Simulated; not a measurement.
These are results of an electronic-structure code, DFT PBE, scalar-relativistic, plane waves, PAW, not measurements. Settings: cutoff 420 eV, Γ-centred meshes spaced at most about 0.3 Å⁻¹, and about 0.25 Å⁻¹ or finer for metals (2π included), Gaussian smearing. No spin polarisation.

These are static total energies at zero pressure.

Problem. Order these relaxed structures of Sn2H by energy, lowest first, with the energy over the lowest of them.
1.

Space group P6/mmm (No. 191). a = 3.504 Å, b = 3.504 Å, c = 12.219 Å, α = 90.00°, β = 90.00°, γ = 120.00°
```csv
atom,site,symmetry,x,y,z
Sn,2e,6mm,0.0000,0.0000,0.7466
Sn,1b,6/mmm,0.0000,0.0000,0.5000
Sn,1a,6/mmm,0.0000,0.0000,0.0000
H,2d,-6m2,0.3333,0.6667,0.5000
```

2.

Space group Fm-3m (No. 225). a = 6.267 Å, b = 6.267 Å, c = 6.267 Å, α = 90.00°, β = 90.00°, γ = 90.00°
```csv
atom,site,symmetry,x,y,z
Sn,8c,-43m,0.2500,0.2500,0.7500
H,4a,m-3m,0.0000,0.0000,0.0000
```

3.

Space group P-3m1 (No. 164). a = 3.459 Å, b = 3.459 Å, c = 5.679 Å, α = 90.00°, β = 90.00°, γ = 120.00°
```
atom  site  symmetry       x       y       z
  Sn    2d       3m. 0.6667  0.3333  0.7458
   H    1a      -3m. 0.0000  0.0000  0.0000
```

Solution. 3 (0 meV/atom), 1 (20 meV/atom), 2 (94 meV/atom). Forms: cell 3 anti-cadmium iodide type, P-3m1; cell 1 P6/mmm; cell 2 anti-fluorite type, Fm-3m. Counting H atoms around Sn (those within 1.25 times the shortest such distance or 1.15 times the sum of covalent radii; the shortest distance is added where it is long for a bond; a slash parts the counts of unlike sites): cell 3 has Sn 3 from 2.5 Å; cell 1 has Sn 6/6 from 3.6 Å/12+12 from 6.4 Å; cell 2 has Sn 4 from 2.7 Å. All come from invented guesses. Shaken at random and relaxed again, cell 2 falls into a cell with space group P1 (No. 1), 253 meV/atom lower and the lowest form computed, so it is a saddle point or a shallow minimum. Even the lowest of the cells shown lies +0.39 eV/atom against the elements.

For metals, differences of a few meV/atom aren't resolved. With hydrogen, zero-point motion can shift such differences by 10 meV/atom or more. Cells without such a test can be saddle points. Some types were kept out of the candidates beforehand, so the set may lack a known form.
